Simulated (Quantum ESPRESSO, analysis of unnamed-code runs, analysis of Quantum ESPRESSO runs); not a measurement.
# Substitutional Se in Si: charge-transition level, PBE (Quantum ESPRESSO), part 2 of 6

Subject: substitutional Se in Si. Wanted: its charge-transition level, in one set-up (PBE, JTH 2.0 PBE, 32-site cell, PBE lattice, k: the single point 1/4 1/4 1/4 then 2x2x2 shifted, dielectric constants 11.7 and 11.7 (handbook)). The model is a cell of 32 host atoms with 1 Si taken out and 1 Se put in. The level is the Fermi energy at which two charge states have equal formation energy, after a correction for the images of the charge. Other potentials or another program check that the number doesn't hang on one set of files.

Quantum ESPRESSO 7.5; PBE, JTH 2.0 PBE, 32-site cell, PBE lattice, k: the single point 1/4 1/4 1/4 then 2x2x2 shifted, dielectric constants 11.7 and 11.7 (handbook).

So far: The starting structure; Relaxation, charge +2.

## 3. Single point, charge +2

The relaxed structure is kept, and the final numbers are taken at the final level and k-points.

This step: Quantum ESPRESSO plane-wave DFT, PBE, JTH 2.0 PBE potentials; single point of a defect supercell.

The input, pw.in:

```
&CONTROL
  calculation = 'scf'
  prefix = 'pwscf'
  outdir = './tmp'
  pseudo_dir = './pseudo'
  tprnfor = .true.
  disk_io = 'low'
/
&SYSTEM
  ibrav = 0
  nat = 32
  ntyp = 2
  ecutwfc = 36
  ecutrho = 216
  nbnd = 68
  occupations = 'smearing'
  smearing = 'fd'
  degauss = 0.00073499
  tot_charge = 2
  nosym = .true.
/
&ELECTRONS
  conv_thr = 3d-08
  electron_maxstep = 100
  mixing_beta = 0.5
/
ATOMIC_SPECIES
Si    28.0850 Si.GGA_PBE-JTH.UPF
Se    78.9710 Se.GGA_PBE-JTH.UPF
CELL_PARAMETERS angstrom
  -5.4694086371    5.4694086371    5.4694086371
   5.4694086371   -5.4694086371    5.4694086371
   5.4694086371    5.4694086371   -5.4694086371
ATOMIC_POSITIONS crystal
Si    -0.0003121533   -0.0006290572    0.5001181267
Si    -0.0030824750    0.2453462440    0.2463064427
[... 1 atom line left out ...]
Si     0.0025892201    0.7480258058    0.7491470613
Si     0.2458702253   -0.0028209122    0.2463719711
Si     0.2453182500    0.2454538079   -0.0023804638
[... 1 atom line left out ...]
Si     0.2512836327    0.7538254157    0.5008034661
[... 2 atom lines left out ...]
Se     0.4995897997    0.4995612852    0.5003381475
Si     0.4995693421    0.7538151675    0.2518725973
Si     0.7482274085    0.0021029188    0.7489150213
[... 1 atom line left out ...]
Si     0.7540750337    0.4993759772    0.2520776699
[... 7 atom lines left out ...]
Si     0.2336605040    0.4995140510    0.5006823680
[... 2 atom lines left out ...]
Si     0.5000010073    0.2336018748    0.5009196898
Si     0.4997781359    0.4995712725    0.2343442962
[... 4 atom lines left out ...]
Si     0.7658578282    0.7655270884    0.7667742634
K_POINTS automatic
2 2 2 1 1 1
```

The input, pp_potential.in:

```
&INPUTPP
  prefix = 'pwscf'
  outdir = './tmp'
  filplot = 'potential.dat'
  plot_num = 11
/
&PLOT
  nfile = 1
  filepp(1) = 'potential.dat'
  iflag = 3
  output_format = 6
  fileout = 'potential.cube'
/
```

The run is started by

```sh
$ OMP_NUM_THREADS=1 mpirun -n 4 pw.x -nk 2 -in pw.in > pw.out
$ OMP_NUM_THREADS=1 mpirun -n 4 pp.x -in pp_potential.in > pp_potential.out
```

Log:

```text
[banner, memory and clock lines left out]
          URL

     file Si.GGA_PBE-JTH.UPF: wavefunction(s)  0S 0P renormalized
     file Se.GGA_PBE-JTH.UPF: wavefunction(s)  0S 4P 0P renormalized

     bravais-lattice index     =            0
     lattice parameter (alat)  =      17.9019  a.u.
     unit-cell volume          =    4416.4947 (a.u.)^3
     number of atoms/cell      =           32
     number of atomic types    =            2
     number of electrons       =       128.00
     number of Kohn-Sham states=           68
     kinetic-energy cutoff     =      36.0000  Ry
     charge density cutoff     =     216.0000  Ry
     scf convergence threshold =      3.0E-08
     mixing beta               =       0.5000
     number of iterations used =            8  plain     mixing
     Exchange-correlation= SLA PW PBX PBC
                           (   1   4   3   4   0   0   0)

     celldm(1)=  17.901930  celldm(2)=   0.000000  celldm(3)=   0.000000
     celldm(4)=   0.000000  celldm(5)=   0.000000  celldm(6)=   0.000000

     crystal axes: (cart. coord. in units of alat)
               a(1) = (  -0.577350   0.577350   0.577350 )
               a(2) = (   0.577350  -0.577350   0.577350 )
               a(3) = (   0.577350   0.577350  -0.577350 )

     reciprocal axes: (cart. coord. in units 2 pi/alat)
               b(1) = ( -0.000000  0.866025  0.866025 )
               b(2) = (  0.866025 -0.000000  0.866025 )
               b(3) = (  0.866025  0.866025  0.000000 )

     PseudoPot. # 1 for Si read from file:
     Si.GGA_PBE-JTH.UPF
     Pseudo is Projector augmented-wave + core cor, Zval =  4.0
     Generated using ATOMPAW code
     Shape of augmentation charge: BESSEL
     Using radial grid of  988 points,  4 beta functions with:
                l(1) =   0
                l(2) =   0
                l(3) =   1
                l(4) =   1
     Q(r) pseudized with 0 coefficients

     PseudoPot. # 2 for Se read from file:
     Se.GGA_PBE-JTH.UPF
     Pseudo is Projector augmented-wave + core cor, Zval =  6.0
     Generated using ATOMPAW code
     Shape of augmentation charge: BESSEL
     Using radial grid of 1059 points,  4 beta functions with:
                l(1) =   0
                l(2) =   0
                l(3) =   1
                l(4) =   1
     Q(r) pseudized with 0 coefficients

     atomic species   valence    mass     pseudopotential
     Si                4.00    28.08500     Si( 1.00)
     Se                6.00    78.97100     Se( 1.00)

     No symmetry found

   Cartesian axes

     site n.     atom                  positions (alat units)
         1        Si     tau(   1) = (   0.2885604   0.2889263  -0.2892867  )
         2        Si     tau(   2) = (   0.2856355  -0.0012253  -0.0023340  )
         3        Si     tau(   3) = (   0.2892928  -0.2882377   0.2878933  )
         4        Si     tau(   4) = (   0.8628983   0.0021422   0.0008475  )
         5        Si     tau(   5) = (  -0.0013390   0.2858248  -0.0019183  )
         6        Si     tau(   6) = (  -0.0012961  -0.0014526   0.2847217  )
         7        Si     tau(   7) = (   0.5793102   0.2922365  -0.0025647  )
         8        Si     tau(   8) = (   0.5792816  -0.0010036   0.2911610  )
         9        Si     tau(   9) = (  -0.2885169   0.2889693   0.2880718  )
        10        Si     tau(  10) = (   0.2923690   0.5793817  -0.0024933  )
        11        Se     tau(  11) = (   0.2888539   0.2888868   0.2879898  )
[...]
28        Si     tau(  28) = (   0.1451537  -0.1443574   0.7211669  )
        29        Si     tau(  29) = (  -0.1446322   0.7224560   0.1442664  )
        30        Si     tau(  30) = (  -0.1449226   0.4333778   0.4318543  )
        31        Si     tau(  31) = (  -0.1443315   0.1454243   0.7210789  )
        32        Si     tau(  32) = (   0.4425064   0.4428883   0.4414482  )

     number of k points=     4  Fermi-Dirac smearing, width (Ry)=  0.0007
                       cart. coord. in units 2pi/alat
        k(    1) = (   0.4330127   0.4330127   0.4330127), wk =   0.5000000
        k(    2) = (   0.0000000   0.0000000   0.4330127), wk =   0.5000000
        k(    3) = (   0.0000000   0.4330127   0.0000000), wk =   0.5000000
        k(    4) = (  -0.4330127   0.0000000   0.0000000), wk =   0.5000000

     Dense  grid:   236601 G-vectors     FFT dimensions: (  90,  90,  90)

     Smooth grid:   128951 G-vectors     FFT dimensions: (  72,  72,  72)

     Check: negative core charge=   -0.000010

     Initial potential from superposition of free atoms

     starting charge     129.9826, renormalised to     128.0000

     negative rho (up, down):  1.816E-01 0.000E+00
     Starting wfcs are  256 randomized atomic wfcs
     Checking if some PAW data can be deallocated...

     Self-consistent Calculation

     iteration #  1     ecut=    36.00 Ry     beta= 0.50
     Davidson diagonalization with overlap
     ethr =  1.00E-02,  avg # of iterations =  2.0

     Threshold (ethr) on eigenvalues was too large:
     Diagonalizing with lowered threshold

     Davidson diagonalization with overlap
     ethr =  8.42E-04,  avg # of iterations =  1.0

     negative rho (up, down):  1.863E-01 0.000E+00

     total energy              =   -1638.72865059 Ry
[...]
estimated scf accuracy    <       0.11632170 Ry

     iteration #  4     ecut=    36.00 Ry     beta= 0.50
     Davidson diagonalization with overlap
     ethr =  9.09E-05,  avg # of iterations =  7.8

     negative rho (up, down):  1.833E-01 0.000E+00

     total energy              =   -1638.73776615 Ry
     estimated scf accuracy    <       0.00654017 Ry

     iteration #  5     ecut=    36.00 Ry     beta= 0.50
     Davidson diagonalization with overlap
     ethr =  5.11E-06,  avg # of iterations = 11.2

     negative rho (up, down):  1.830E-01 0.000E+00

     total energy              =   -1638.74011747 Ry
     estimated scf accuracy    <       0.00412981 Ry

     iteration #  6     ecut=    36.00 Ry     beta= 0.50
     Davidson diagonalization with overlap
     ethr =  3.23E-06,  avg # of iterations =  4.2

     negative rho (up, down):  1.830E-01 0.000E+00

     total energy              =   -1638.74103585 Ry
     estimated scf accuracy    <       0.00012878 Ry

     iteration #  7     ecut=    36.00 Ry     beta= 0.50
     Davidson diagonalization with overlap
     ethr =  1.01E-07,  avg # of iterations =  7.5

     negative rho (up, down):  1.830E-01 0.000E+00

     total energy              =   -1638.74110659 Ry
     estimated scf accuracy    <       0.00030641 Ry

     iteration #  8     ecut=    36.00 Ry     beta= 0.50
     Davidson diagonalization with overlap
     ethr =  1.01E-07,  avg # of iterations =  3.2

     negative rho (up, down):  1.830E-01 0.000E+00

     total energy              =   -1638.74115201 Ry
     estimated scf accuracy    <       0.00000574 Ry

     iteration #  9     ecut=    36.00 Ry     beta= 0.50
     Davidson diagonalization with overlap
     ethr =  4.48E-09,  avg # of iterations = 12.8

     negative rho (up, down):  1.830E-01 0.000E+00

     total energy              =   -1638.74116949 Ry
     estimated scf accuracy    <       0.00001735 Ry

     iteration # 10     ecut=    36.00 Ry     beta= 0.50
     Davidson diagonalization with overlap
     ethr =  4.48E-09,  avg # of iterations =  3.0

     negative rho (up, down):  1.830E-01 0.000E+00

     total energy              =   -1638.74117052 Ry
     estimated scf accuracy    <       0.00000113 Ry

     iteration # 11     ecut=    36.00 Ry     beta= 0.50
     Davidson diagonalization with overlap
     ethr =  8.86E-10,  avg # of iterations =  3.5

     negative rho (up, down):  1.830E-01 0.000E+00

     total energy              =   -1638.74117093 Ry
     estimated scf accuracy    <       0.00000073 Ry

     iteration # 12     ecut=    36.00 Ry     beta= 0.50
     Davidson diagonalization with overlap
     ethr =  5.72E-10,  avg # of iterations =  2.0

     negative rho (up, down):  1.830E-01 0.000E+00

     End of self-consistent calculation

          k = 0.4330 0.4330 0.4330 ( 16100 PWs)   bands (ev):

    -8.5853  -4.9198  -4.9188  -4.9184  -4.4281  -3.2292  -3.2283  -3.2275
    -3.0199  -3.0190  -3.0169  -3.0139  -3.0132  -2.9869  -2.9853  -2.9847
    -1.3226  -0.4949  -0.4928  -0.4902  -0.2035  -0.2015  -0.2009  -0.1882
    -0.1875  -0.1872  -0.1760  -0.1754   1.7022   1.7038   1.7066   1.9705
     2.3126   2.3128   2.3140   2.6013   2.6490   2.6499   2.6503   2.6626
     2.6631   2.6763   2.6779   2.6787   3.5632   3.5639   3.5648   3.9049
     3.9069   3.9078   3.9596   3.9605   3.9840   4.0292   4.0303   4.0320
     5.0765   5.0771   5.0780   5.3629   5.3635   5.3915   5.3927   5.3936
     6.5109   7.4088   7.4120   7.4149

          k = 0.0000 0.0000 0.4330 ( 16132 PWs)   bands (ev):

    -8.5857  -5.2957  -4.4560  -4.4542  -4.3450  -4.0449  -3.6435  -3.6115
    -3.6098  -3.3864  -3.0783  -2.6927  -2.6913  -2.5997  -2.0327  -1.6509
[...]
6.5908   7.1711   7.7532   7.8525

          k = 0.0000 0.4330 0.0000 ( 16132 PWs)   bands (ev):

[...]
6.5912   7.1716   7.7532   7.8518

          k =-0.4330 0.0000 0.0000 ( 16132 PWs)   bands (ev):

[...]
-0.2270  -0.2191   0.2565   1.4125   1.4156   1.4178   1.7552   1.8443
     1.8459   1.8610   1.9950   2.4121   2.5663   2.5675   2.8206   3.1285
     3.1290   3.1486   3.4449   3.4655   3.5079   3.5088   3.5951   3.5960
     3.6151   3.6266   3.6725   3.7119   3.7124   4.3778   4.5093   4.5098
     4.7374   4.7544   4.7950   4.7968   4.8119   4.9091   5.2716   5.2723
     6.5906   7.1714   7.7533   7.8534

     the Fermi energy is     5.8736 ev

!    total energy              =   -1638.74117106 Ry
     total all-electron energy =     -1638.741171 Ry
     estimated scf accuracy    <          7.1E-09 Ry
     smearing contrib. (-TS)   =       0.00000000 Ry
     internal energy E=F+TS    =   -1638.74117106 Ry

     The total energy is F=E-TS. E is the sum of the following terms:
     one-electron contribution =      86.26886725 Ry
     hartree contribution      =      19.30584516 Ry
     xc contribution           =    -153.41163546 Ry
     ewald contribution        =    -276.57559431 Ry
     one-center paw contrib.   =   -1314.32865370 Ry

     convergence has been achieved in  12 iterations

     negative rho (up, down):  1.830E-01 0.000E+00

     Forces acting on atoms (cartesian axes, Ry/au):

     atom    1 type  1   force =     0.00006659    0.00015733   -0.00036507
     atom    2 type  1   force =    -0.00121792    0.00048581    0.00050217
     atom    3 type  1   force =    -0.00038734    0.00022600    0.00027260
     atom    4 type  1   force =    -0.00067295   -0.00060613   -0.00027416
     atom    5 type  1   force =     0.00005063   -0.00096823   -0.00007879
     atom    6 type  1   force =     0.00009761    0.00050573   -0.00124907
     atom    7 type  1   force =    -0.00060523    0.00139939    0.00040763
     atom    8 type  1   force =    -0.00031906    0.00008043    0.00104350
     atom    9 type  1   force =    -0.00014135    0.00058843   -0.00027039
     atom   10 type  1   force =     0.00076682   -0.00040040    0.00030619
[...]
atom   28 type  1   force =    -0.00008621   -0.00046902    0.00055568
     atom   29 type  1   force =    -0.00034872    0.00033694   -0.00052425
     atom   30 type  1   force =     0.00090740   -0.00096481   -0.00035403
     atom   31 type  1   force =    -0.00011130   -0.00044247    0.00039932
     atom   32 type  1   force =    -0.00127864   -0.00151558   -0.00092994

     Total force =     0.006461     Total SCF correction =     0.000131
```

Hardware: 4 MPI ranks of Arm Neoverse V1, shared host.

(Part 2 of 6 ends here.)

[Logs are printed without paths, hosts, clocks, repeated set-up lines and the standing remarks that a program may print on its own settings, such as how far it seeks lower states.]

[Hosts, paths, dates, database ids (printed as entryN), source tags and the programs' standing remarks are cut or masked in the printed files.]

[For some hosts the program warned that the k-mesh of the response run may be too coarse for force constants and the static dielectric constant; such warnings are not shown here.]
